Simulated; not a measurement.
Stackings of close-packed layers of Mo (one atom a layer), each relaxed to a stress under 0.05 GPa; h and k mark layers whose two neighbours have the same or different letters; energies count from the stacking AB (P6_3/mmc).

Theory: DFT PBEsol, scalar-relativistic, plane waves, PAW.

Cutoff 420 eV, Gaussian smearing of 0.10 eV, energies at zero smearing, symmetry of each start kept, no spin polarisation.

```csv
start,atoms,k mesh,excess energy (meV/atom),spacing of like layers (Å),a (Å)
ABC (kkk)*,3,18×18×7,-69.2,2.048,2.977
ABAC (khkh),4,18×18×5,-13.5,2.390,2.743
ABCACB (hkkhkk),6,18×18×4,-17.8,2.375,2.751
ABABCBCAC (khhkhhkhh),9,18×18×3,-11.6,2.388,2.745
ABCAC (kkkhh),5,18×18×4,-14.6,2.391,2.744
ABACACBCAC (khkhhkhkhh),10,18×18×2,-13.5,2.389,2.744
```

Zero in every row: gap on the mesh (eV).

* ends far from its start.

Small energy differences in metals hang on the k mesh (about 10 mJ/m² or 1 to 2 meV/atom on the mesh of the relaxation).

The reference crystal is a form of Mo, which isn't its usual structure.

Cost: 7 timed runs behind this (PBEsol cell relaxation; inputs of 2 to 10 atoms) needed 23 s to 4.6 min of wall time each (median 2.2 min), on one thread of AMD EPYC 7R13 (Zen 3). The hosts were shared, and the program was a development build.
